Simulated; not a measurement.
**SrN2: one candidate structure**

Where does SrN2 go from the start given, MoSi2 (C11b) type (I4/mmm, No. 139)?

Program: an electronic-structure code. Level of theory: DFT PBE, scalar-relativistic, plane waves, PAW. These are calculated values, not measurements.

1 further run of the same task is left out (set aside as unsound or not needed).

## 1. The structure to begin with

Symmetry: I4/mmm, No. 139, tetragonal system. The conventional cell has a = 3.324 Å, b = 3.324 Å, c = 8.153 Å, α = 90.00°, β = 90.00°, γ = 90.00°. Sr (site symmetry 4/mmm) is surrounded by 10 N at 2.71 to 2.73 Å. Around N (site symmetry 4mm) lie 5 N at 2.69 to 2.73 Å and 5 Sr at 2.71 to 2.73 Å.

Coordinates:

```cif
data_structure
_symmetry_space_group_name_H-M 'P 1'
_symmetry_Int_Tables_number 1
_cell_length_a 4.7056
_cell_length_b 4.7056
_cell_length_c 4.7056
_cell_angle_alpha 138.639
_cell_angle_beta 138.639
_cell_angle_gamma 59.926
_cell_volume 45.03
loop_
_atom_site_label
_atom_site_type_symbol
_atom_site_fract_x
_atom_site_fract_y
_atom_site_fract_z
_atom_site_occupancy
Sr1 Sr 0.00000 0.00000 0.00000 1
N1 N 0.66500 0.66500 0.00000 1
N2 N 0.33500 0.33500 0.00000 1
```

## 2. A first look at the start

The input, input.yaml:

```yaml
crystal:
  lattice:
    - [-1.6618132885, 1.6618132885, 4.0766357234]
    - [1.6618132885, -1.6618132885, 4.0766357234]
    - [1.6618132885, 1.6618132885, -4.0766357234]
  atoms:
    - { symbol: Sr, position: [0.0, 0.0, 0.0] }
    - { symbol: "N", position: [0.665, 0.665, 0.0] }
    - { symbol: "N", position: [0.335, 0.335, 0.0] }
basis:
  ecutwfc: 420
kpoints:
  mp_grid: { grid: [8, 8, 8] }
hamiltonian:
  xc: pbe
scf:
  occupations: { method: gaussian, width: 0.1 }
  lower_state_search: "off"
output:
  forces: true
  stress: true
  eigenvalues: true
```

Started as:

```
> dft run input.yaml --threads 1 --pin off --max-ram 2560MiB --backend cpu --events-out ev --progress --plain --runs-dir out
```

The log of the run, shortened:

```text
[...]
SCF converged after 6 iterations
Free energy (F): -4307.220303 eV
[...]
E sigma→0 (E₀):  -4307.209974 eV
Entropy (-TS):   -0.020658 eV (-6.886 meV/atom)
Fermi energy:    7.278678 eV
[...]
--- Forces (eV/Å), atoms counted from 1 ---
  atom   1  Sr     0.00000000    -0.00000000     0.00000000
  atom   2  N     -0.00000000    -0.00000000     0.14310142
  atom   3  N      0.00000000    -0.00000000    -0.14310142
[...]
--- Stress (GPa, compression-positive) ---
        4.022756      -0.000000      -0.000000
       -0.000000       4.022756       0.000000
       -0.000000      -0.000000     -15.376061
  P = ⅓ Tr σ = -2.4435 GPa (-24.435 kbar)
--- Band table (eV; the first three rows and the last of 59) ---
  k-point 0: bands = ["-25.8656", "-7.9296", "-7.5238", "-7.5238", "-6.1641", "-3.5304", "4.1850", "6.1874", "6.1874", "8.0869", "8.0869", "8.3197", "10.9541", "14.4852"]
[...]
```

Wall time 2.3 s (1 thread of Arm Neoverse V1, shared host); peak memory 0.3 GiB.

From the probe: pressure -2.4 GPa, largest force 0.14 eV/Å, gap on this mesh none (metal). With stress or forces this large, a rough relaxation on a coarse mesh goes ahead of the careful one.

## 3. Rough relaxation on the coarse mesh

input.yaml: that of step 2 with these lines changed.

```diff
@@ -7,4 +7,4 @@
     - { symbol: Sr, position: [0.0, 0.0, 0.0] }
-    - { symbol: "N", position: [0.665, 0.665, 0.0] }
-    - { symbol: "N", position: [0.335, 0.335, 0.0] }
+    - { symbol: "N", position: [0.665, 0.665, 0.0], spin: 1.94 }
+    - { symbol: "N", position: [0.335, 0.335, 0.0], spin: 1.94 }
 basis:
@@ -22 +22,9 @@
   eigenvalues: true
+  populations: true
+magnetization:
+  spin_polarized: true
+relax:
+  adjacent_minimum: "off"
+  f_tol: 0.04
+  max_steps: 70
+  cell: { stress_tol: 0.4 }
```

Started as:

```
> dft run input.yaml --threads 1 --pin off --max-ram 2560MiB --backend cpu --events-out ev --progress --plain --runs-dir out
```

The log of the run:

```text
Warning: RAYON_NUM_THREADS=1 ignored (pool sized by the plan → 1); use --threads N
basis.fft_grid_basis auto: the FFT boxes are laid along the combinations [[1, 0, 1], [0, 1, 1], [0, 0, 1]] of the cell's own vectors, 3.324, 3.324 and 4.706 Å long. The dense box has 24×24×32 points. Along the cell's own vectors, as sized, it would have 32×32×32, 1.78 times as many. Of the 16 symmetry operations that the crystal satisfies within crystal.symmetry.tolerance (time reversal apart; of a slab, those that keep its plane) the dense box along the cell's own vectors carries 16, and the one as laid loses 12 of those. basis.fft_grid_basis: typed keeps the cell's own vectors: state it where this run's energies or levels are differenced outside the engine with another run's, or held beside a run that keeps those vectors.
Engine: dft, aarch64-unknown-linux-gnu
Pseudopotentials: kind: paw
Pseudopotential: Sr, paw, valence charge 10, recommended cutoff 420 eV (normal), Sr.paw
Pseudopotential: N, paw, valence charge 5, recommended cutoff 420 eV (normal), N.paw
Functional definition: PBE
  parameter kappa = 0.804
  parameter beta = 0.06672455060314922
  exchange = pbe_x(kappa = kappa, mu = beta*pi^2/3)
  correlation = pbe_c(beta = beta)
Crystal: 3 atoms, lattice volume = 45.033 Å³
Basis set: ecut = 420 eV, 897 PW (Γ), FFT grids on a1+a3, a2+a3, a3, exchange–correlation on 48×48×64 points (8 copies of the dense FFT grid, shifted against one another)
Bands: 16, of which v1, the nominal top of the filled ones, is band 10 counted from 1 (9 counted from 0)
Symmetry: 16 space group operations
Space group: I4/mmm (ITA 139), of the structure as read, at distance tolerance 3.6e-5 Å
Magnetic group: BNS 139.531 (UNI 1191), of the structure as read, at distance tolerance 3.6e-5 Å
k-points: 59 of 512
Non-local potential: Sr, projectors of the file, l = 0: 3, l = 1: 2, l = 2: 2
Non-local potential: N, projectors of the file, l = 0: 2, l = 1: 2, l = 2: 1
PAW form: soft (Blöchl's): semilocal exchange-correlation on the pseudo side does not see the compensation charge
PAW one-centre angular grid: Sr, 110 points (default); XC on 64 Gauss nodes
PAW one-centre angular grid: N, 110 points (default); XC on 64 Gauss nodes
Initial density: superposition of atomic densities (chi_scale 0.1, normalization cell, long waves kept (reshape's long-wave potential 0.00 eV rms))
Starting moments: Σ|m| = 3.88 μB on 2 of 3 sites
Initial wavefunctions: pseudopotential atomic-orbital guess
Functional: x = pbe(κ = 0.804, μ = 0.2195149727645171), c = pbe(β = 0.06672455060314922)
SCF iter   1: F=—  HF=-4308.081896 eV  |F-HF|=—  |Δ(HF+E_count)|=         —  Δρ=3.40e-2 (↑3.40e-2 ↓2.21e-2)  dr2=2.20e0  dr2_m=4.03e-2  M=3.629 μB ∫|m|=3.629 μB  β_m=0.30  ethr=3.10e-3  ⟨swp⟩=9.5  Hψ=13216  notcnv=0
preconditioner: auto → Kerker (q_TF=auto, 2.383 Å⁻¹)  [metal: Δε(μ)=0.020 eV  Ē_g=13.949 eV  σ=0.100 eV  W_gap=0.11  n_scr=10 (ndim 8)  ℏωp=23.5 eV  f_vac=0.000  D(μ)=2.70/eV (n_scr^D=32)]
spin=Collinear: Kerker preconditioning applied to the charge; magnetization (m = ρ↑ − ρ↓) channel mixes plain (no charge-response kernel on spin).
SCF iter   2: F=—  HF=-4307.755560 eV  |F-HF|=—  |Δ(HF+E_count)|=   3.26e-1  Δρ=1.88e-2 (↑1.88e-2 ↓1.57e-2)  dr2=9.75e-1  dr2_m=1.28e-2  M=3.725 μB ∫|m|=3.726 μB  β_m=0.30  ethr=3.10e-3  ⟨swp⟩=2.0  Hψ=3296  notcnv=0  defer=166
SCF iter   3: F=—  HF=-4307.498151 eV  |F-HF|=—  |Δ(HF+E_count)|=   2.57e-1  Δρ=1.34e-2 (↑1.34e-2 ↓6.92e-3)  dr2=1.59e-1  dr2_m=2.33e-2  M=3.867 μB ∫|m|=3.867 μB  β_m=1.00  ethr=3.10e-3  ⟨swp⟩=3.1  Hψ=3350  notcnv=0  defer=166
SCF iter   4: F=—  HF=-4307.452137 eV  |F-HF|=—  |Δ(HF+E_count)|=   4.60e-2  Δρ=5.83e-3 (↑5.83e-3 ↓3.66e-3)  dr2=2.20e-2  dr2_m=2.74e-3  M=3.905 μB ∫|m|=3.906 μB  β_m=1.00  ethr=7.94e-4  ⟨swp⟩=2.5  Hψ=3646  notcnv=0  defer=167
SCF iter   5: F=—  HF=-4307.455493 eV  |F-HF|=—  |Δ(HF+E_count)|=   3.36e-3  Δρ=2.44e-3 (↑2.44e-3 ↓2.15e-3)  dr2=6.52e-3  dr2_m=1.49e-4  M=3.910 μB ∫|m|=3.912 μB  β_m=1.00  ethr=1.10e-4  ⟨swp⟩=1.7  Hψ=2383  notcnv=0  defer=168
SCF iter   6: F=—  HF=-4307.461926 eV  |F-HF|=—  |Δ(HF+E_count)|=   6.43e-3  Δρ=1.44e-3 (↑1.44e-3 ↓9.66e-4)  dr2=2.20e-3  dr2_m=3.16e-5  M=3.908 μB ∫|m|=3.910 μB  β_m=0.30  ethr=3.26e-5  ⟨swp⟩=2.3  Hψ=2837  notcnv=0  defer=168
Mixer restart at iter 6: flushing history
spin-set hold released at iteration 6 (site moments contracting): the magnetisation degrees of freedom join the quasi-Newton model from the next iteration; the mixer history was flushed
SCF iter   7: F=—  HF=-4307.464226 eV  |F-HF|=—  |Δ(HF+E_count)|=   2.30e-3  Δρ=7.01e-4 (↑7.01e-4 ↓6.80e-4)  dr2=8.40e-4  dr2_m=4.34e-6  M=3.912 μB ∫|m|=3.914 μB  β_m=0.64  ethr=1.10e-5  ⟨swp⟩=1.5  Hψ=2010  notcnv=0  defer=168
SCF iter   8: F=—  HF=-4307.466818 eV  |F-HF|=—  |Δ(HF+E_count)|=   2.59e-3  Δρ=2.65e-4 (↑2.65e-4 ↓1.99e-4)  dr2=6.87e-5  dr2_m=1.47e-5  M=3.922 μB ∫|m|=3.924 μB  β_m=0.74  ethr=4.20e-6  ⟨swp⟩=2.0  Hψ=2332  notcnv=0  defer=168
SCF iter   9: F=—  HF=-4307.466832 eV  |F-HF|=—  |Δ(HF+E_count)|=   1.45e-5  Δρ=1.16e-4 (↑1.16e-4 ↓9.58e-5)  dr2=1.94e-5  dr2_m=2.81e-6  M=3.925 μB ∫|m|=3.926 μB  β_m=0.87  ethr=3.44e-7  ⟨swp⟩=2.1  Hψ=2601  notcnv=0  defer=167
SCF iter  10: F=—  HF=-4307.466835 eV  |F-HF|=—  |Δ(HF+E_count)|=   2.45e-6  Δρ=1.65e-5 (↑1.36e-5 ↓1.65e-5)  dr2=2.79e-7  dr2_m=4.24e-8  M=3.926 μB ∫|m|=3.928 μB  β_m=0.94  ethr=9.71e-8  ⟨swp⟩=2.2  Hψ=2539  notcnv=0  defer=166
iter 11 did not close the SCF: its close was put off for a magnetic moment that had not settled (scf_convergence_deferred on its scf_iter line)
SCF iter  11: F=-4307.466835 eV  HF=-4307.466835 eV  |F-HF|=1.24e-8  |Δ(HF+E_count)|=   9.77e-8  Δρ=9.20e-6 (↑9.20e-6 ↓5.57e-6)  dr2=3.47e-8  dr2_m=1.74e-8  M=3.926 μB ∫|m|=3.928 μB  β_m=0.97  ethr=5.00e-10  ⟨swp⟩=9.5  Hψ=10082  notcnv=0
iter 12 did not close the SCF: its close was put off until two iterations running show no level that it waits for move by more than its bar (scf_convergence_deferred on its scf_iter line)
SCF iter  12: F=-4307.466835 eV  HF=-4307.466835 eV  |F-HF|=5.48e-10  |Δ(HF+E_count)|=   3.30e-9  Δρ=1.86e-6 (↑1.86e-6 ↓1.23e-6)  dr2=1.74e-9  dr2_m=7.67e-10  M=3.926 μB ∫|m|=3.928 μB  β_m=0.98  ethr=1.73e-10  ⟨swp⟩=2.2  Hψ=5852  notcnv=0
SCF iter  13: F=-4307.466835 eV  HF=-4307.466835 eV  |F-HF|=3.09e-11  |Δ(HF+E_count)|=  3.72e-10  Δρ=3.70e-7 (↑2.80e-7 ↓3.70e-7)  dr2=3.25e-11  dr2_m=3.21e-11  M=3.926 μB ∫|m|=3.928 μB  ethr=8.69e-12  ⟨swp⟩=1.6  Hψ=5318  notcnv=0
SCF 1 converged in 13 iterations: F = -4307.466835 eV  dr2 = 3.25e-11
relax step   1: F+E_penalty+E_count = -4307.46683500 eV  Δ(F+E_penalty+E_count) = +0.000e0 eV  max|allowed force component| = 1.459e-1 eV/Å  Δτ_max = 0.0000 Å  P = +5.087 GPa  Ω = 45.033 Å³  (13 SCF iters, dr2 threshold 1.00e-7 eV, accepted)
[... from here on, the SCF cycles and remarks between the steps are left out ...]
relax step   2: F+E_penalty+E_count = -4307.65987210 eV  Δ(F+E_penalty+E_count) = -1.930e-1 eV  max|allowed force component| = 1.576e0 eV/Å  Δτ_max = 0.0468 Å  P = -4.699 GPa  Ω = 48.617 Å³  energy of the carried Pulay correction = -8.743e-3 eV  (25 SCF iters, dr2 threshold 3.00e-7 eV, accepted)
relax step   3: F+E_penalty+E_count = -4308.82759678 eV  Δ(F+E_penalty+E_count) = -1.168e0 eV  max|allowed force component| = 3.479e0 eV/Å  Δτ_max = 0.1629 Å  P = -4.289 GPa  Ω = 46.956 Å³  energy of the carried Pulay correction = -4.776e-3 eV  (9 SCF iters, dr2 threshold 3.00e-7 eV, accepted)
relax step   4: F+E_penalty+E_count = -4311.02388387 eV  Δ(F+E_penalty+E_count) = -2.196e0 eV  max|allowed force component| = 6.036e0 eV/Å  Δτ_max = 0.1950 Å  P = -5.774 GPa  Ω = 46.105 Å³  energy of the carried Pulay correction = -2.688e-3 eV  (10 SCF iters, dr2 threshold 3.00e-7 eV, accepted)
relax step   5: F+E_penalty+E_count = -4313.15849549 eV  Δ(F+E_penalty+E_count) = -2.135e0 eV  max|allowed force component| = 1.216e0 eV/Å  Δτ_max = 0.1901 Å  P = +2.327 GPa  Ω = 44.896 Å³  energy of the carried Pulay correction = +3.469e-4 eV  (18 SCF iters, dr2 threshold 3.00e-7 eV, accepted)
relax step   6: F+E_penalty+E_count = -4313.36443297 eV  Δ(F+E_penalty+E_count) = -2.059e-1 eV  max|allowed force component| = 4.134e0 eV/Å  Δτ_max = 0.0123 Å  P = +5.618 GPa  Ω = 45.180 Å³  energy of the carried Pulay correction = -3.734e-4 eV  (9 SCF iters, dr2 threshold 3.00e-7 eV, accepted)
relax step   7: F+E_penalty+E_count = -4313.49230371 eV  Δ(F+E_penalty+E_count) = -1.279e-1 eV  max|allowed force component| = 2.665e0 eV/Å  Δτ_max = 0.1123 Å  P = -3.842 GPa  Ω = 45.417 Å³  energy of the carried Pulay correction = -9.710e-4 eV  (9 SCF iters, dr2 threshold 3.00e-7 eV, accepted)
relax step   8: F+E_penalty+E_count = -4313.57663807 eV  Δ(F+E_penalty+E_count) = -8.433e-2 eV  max|allowed force component| = 3.918e-1 eV/Å  Δτ_max = 0.0349 Å  P = -0.200 GPa  Ω = 44.799 Å³  energy of the carried Pulay correction = +5.940e-4 eV  (8 SCF iters, dr2 threshold 3.00e-7 eV, accepted)
relax step   9: F+E_penalty+E_count = -4313.57809267 eV  Δ(F+E_penalty+E_count) = -1.455e-3 eV  max|allowed force component| = 9.579e-3 eV/Å  Δτ_max = 0.0057 Å  P = +0.157 GPa  Ω = 44.843 Å³  energy of the carried Pulay correction = +4.819e-4 eV  (7 SCF iters, dr2 threshold 3.00e-7 eV, accepted)
relax step  10: F+E_penalty+E_count = -4313.66618274 eV  Δ(F+E_penalty+E_count) = -8.809e-2 eV  max|allowed force component| = 4.965e-2 eV/Å  Δτ_max = 0.0000 Å  P = +2.028 GPa  Ω = 44.843 Å³  stress off target by 3.13e0 GPa  SCF on the basis re-selected at this cell (its energy is not comparable with the rows above)  (6 SCF iters)
relax step  11: F+E_penalty+E_count = -4313.67735268 eV  Δ(F+E_penalty+E_count) = -1.117e-2 eV  max|allowed force component| = 5.462e-2 eV/Å  Δτ_max = 0.0004 Å  P = +0.058 GPa  Ω = 46.330 Å³  energy of the carried Pulay correction = -3.854e-3 eV  (7 SCF iters, dr2 threshold 3.00e-7 eV, accepted)
relax step  12: F+E_penalty+E_count = -4313.67732212 eV  Δ(F+E_penalty+E_count) = +3.056e-5 eV  max|allowed force component| = 2.286e-2 eV/Å  Δτ_max = 0.0000 Å  P = -0.131 GPa  Ω = 46.354 Å³  energy of the carried Pulay correction = -3.890e-3 eV  (6 SCF iters, dr2 threshold 1.86e-7 eV, accepted)
relax step  13: F+E_penalty+E_count = -4313.68217388 eV  Δ(F+E_penalty+E_count) = -4.852e-3 eV  max|allowed force component| = 2.383e-2 eV/Å  Δτ_max = 0.0000 Å  P = +0.020 GPa  Ω = 46.354 Å³  stress off target by 2.58e-1 GPa  SCF on the basis re-selected at this cell (its energy is not comparable with the rows above)  (4 SCF iters)
basis re-selected at this cell: Δ(F+E_penalty+E_count) = -4.852e-3 eV, ΔP = +0.151 GPa vs the last step (what re-selecting the basis moved, of the pressure what is left beyond the Pulay correction that the steps carried, after the strain that the cell walked since its last selection, with what the two solves' SCF thresholds leave and, on support functions, any second-order correction that the steps lacked; it is no measure of the basis error at this ecutwfc). This SCF's stress stands 2.58e-1 GPa from its target on what of the cell is left free (relax.cell.stress_tol is 4.00e-1 GPa) and its largest allowed force component is 2.38e-2 eV/Å (relax.f_tol is 4.00e-2 eV/Å): within both
SCF converged after 4 iterations
Magnetization: 0.0000 μB (10.0000 up, 10.0000 down)
Absolute magnetization: 0.0000 μB (∫|ρ↑−ρ↓|, with the PAW one-centre terms)
Spin contamination: 0.0000 ħ² per cell (⟨S²⟩ above its minimum at these occupations)
Per-site moments (μB) at R_I (Å): [(-2.382617137904354e-9, 1.0397235492210608), (5.4724773576165726e-8, 0.5157903792352234), (5.472477354651943e-8, 0.5157903792352234)]
Free energy (F): -4313.682174 eV
Harris-Foulkes:  -4313.682174 eV  (|F-HF|=8.64e-11)
Internal energy: -4313.676659 eV  (E = F + TS)
E sigma→0 (E₀):  -4313.679416 eV
Entropy (-TS):   -0.005515 eV (-1.838 meV/atom)
Fermi energy:    9.486253 eV
--- Per-component energies (eV) ---
  E_band       = -91.507746
  E_kinetic    = 505.178120
  E_local      = -1039.377247  (includes V_loc(G=0)·N_el)
  E_nonlocal   = 294.207285
  E_hartree    = 270.264545
  E_xc         = -292.942713
  E_vxc        = -313.960460  (∫ρ·V_xc dr)
  E_paw        = -2948.526143  (= ΣΔE_a)
  E_vpaw       = -78.085317  (= ΣTr[D̂ρ^β])
  E_aug_tail   = 0.000196  (compensation charges beyond the density's cutoff)
  E_ewald      = -1102.480702
  E_smearing   = -0.005515  (= −TS)
  E_closure    = -0.000000  (closes the sum)
  Σ components = -4313.682174   (vs F -4313.682174, Δ=0.00e0)
--- Forces (eV/Å), atoms counted from 1 ---
  atom   1  Sr     0.00000000     0.00000000     0.00000000
  atom   2  N      0.00000000     0.00000000    -0.02383227
  atom   3  N     -0.00000000     0.00000000     0.02383227
  max |Σ_I F_I| component: 6.94e-18 eV/Å
--- Stress (GPa, compression-positive) ---
        0.159255       0.000000       0.000000
        0.000000       0.159255      -0.000000
       -0.000000       0.000000      -0.257650
  P = ⅓ Tr σ = 0.0203 GPa (0.203 kbar)
--- Band table (eV; the first three rows and the last of 118) ---
  k-point 0 ↑: bands = ["-25.8830", "-12.2942", "-7.8719", "-7.8719", "-7.7252", "-0.5761", "1.9868", "3.3090", "3.3090", "8.5129", "8.5129", "11.6933", "11.8087", "14.2085", "16.4274", "16.5533"]
  k-point 1 ↑: bands = ["-25.8720", "-12.3420", "-7.9147", "-7.8055", "-7.7541", "-0.6135", "1.9991", "3.0139", "3.2737", "8.2202", "8.9461", "12.2659", "12.3984", "14.7928", "15.9787", "16.1870"]
  k-point 2 ↑: bands = ["-25.8463", "-12.3836", "-8.0173", "-7.8416", "-7.8268", "-0.6632", "2.0574", "2.8242", "3.2280", "7.6151", "9.8929", "13.3713", "13.7745", "15.1537", "15.8810", "16.0334"]
  k-point 58 ↓: bands = ["-25.8410", "-12.2406", "-8.3580", "-7.9929", "-7.9929", "-0.8173", "3.0788", "3.0788", "3.5235", "10.1291", "10.7419", "10.7419", "13.2753", "15.0331", "16.0513", "16.1339"]
--- Relaxed structure (11 steps of the walk, 11 accepted, 2 SCFs on fresh bases) ---
  F+E_penalty+E_count = -4313.68217388 eV   max|allowed force component| = 2.383e-2 eV/Å   (the final SCF, on the basis selected at the relaxed cell)
  cell:  # Å, volume = 46.3539 Å³
    - [-1.9193382903378051, 1.9193382903378051, 3.1457423971846614]
    - [1.9193382903378051, -1.9193382903378051, 3.1457423971846614]
    - [1.9193382903378051, 1.9193382903378051, -3.1457423971846614]
  atoms:
    - { symbol: Sr, position: [2.773136274550114e-19, 2.7731362745500765e-19, -4.226784897437983e-33] }
    - { symbol: N, position: [0.5993724820313627, 0.5993724820313627, 3.530305380676127e-33] }
    - { symbol: N, position: [0.4006275179686369, 0.4006275179686369, 2.7946066551639124e-33] }
--- Löwdin populations: 3 sites ---
  site symbol       q [e]    m [muB]
     0     Sr      8.2905    -0.0000
     1      N      5.6323     0.0000
     2      N      5.6323     0.0000
  spilling = 0.022251 (of n_electrons = 20.000000)
```

Wall time 97 s (1 thread of Arm Neoverse V1, shared host); peak memory 0.36 GiB.

The steps of the relaxation:

| step | energy from step 1 (eV/cell) | largest force component (eV/Å) | pressure (GPa) | volume (Å³) |
| --- | --- | --- | --- | --- |
| 1 | 0.0000 | 0.1459 | 5.09 | 45.03 |
| 2 | -0.1930 | 1.5758 | -4.70 | 48.62 |
| 3 | -1.3608 | 3.4794 | -4.29 | 46.96 |
| 4 | -3.5570 | 6.0363 | -5.77 | 46.11 |
| 5 | -5.6917 | 1.2164 | 2.33 | 44.90 |
| 6 | -5.8976 | 4.1336 | 5.62 | 45.18 |
| 7 | -6.0255 | 2.6649 | -3.84 | 45.42 |
| 8 | -6.1098 | 0.3918 | -0.20 | 44.80 |
| 9 | -6.1113 | 0.0096 | 0.16 | 44.84 |
| 10 | -6.1993 | 0.0497 | 2.03 | 44.84 |
| 11 | -6.2105 | 0.0546 | 0.06 | 46.33 |
| 12 | -6.2105 | 0.0229 | -0.13 | 46.35 |
| 13 | -6.2153 | 0.0238 | 0.02 | 46.35 |

Step 1 is the start. Steps 10, 13 each repeat the geometry before them on a plane-wave basis chosen anew, so the energy can jump there without any move.

Lengths and angles in the start's conventional setting:

|  | before | after | change |
| --- | --- | --- | --- |
| a (Å) | 3.324 | 3.839 | +15.5 % |
| b (Å) | 3.324 | 3.839 | +15.5 % |
| c (Å) | 8.153 | 6.291 | -22.8 % |
| volume (Å³/atom) | 15.01 | 15.45 | +2.9 % |
| shortest distance (Å) | 2.691 | 1.250 | -53.5 % |
| space group (0.01 Å) | I4/mmm | I4/mmm | same |

The run keeps the 16 symmetry operations of the start, so it could not have lowered the symmetry.

Site by site:

```csv
atom,Löwdin electrons
Sr1,8.29
N2,5.63
N3,5.63
```

The Löwdin counts miss 0.44 of the 20 electrons, which the atomic orbitals do not span, so they are no charges.

(Part 1 of 2 ends here.)
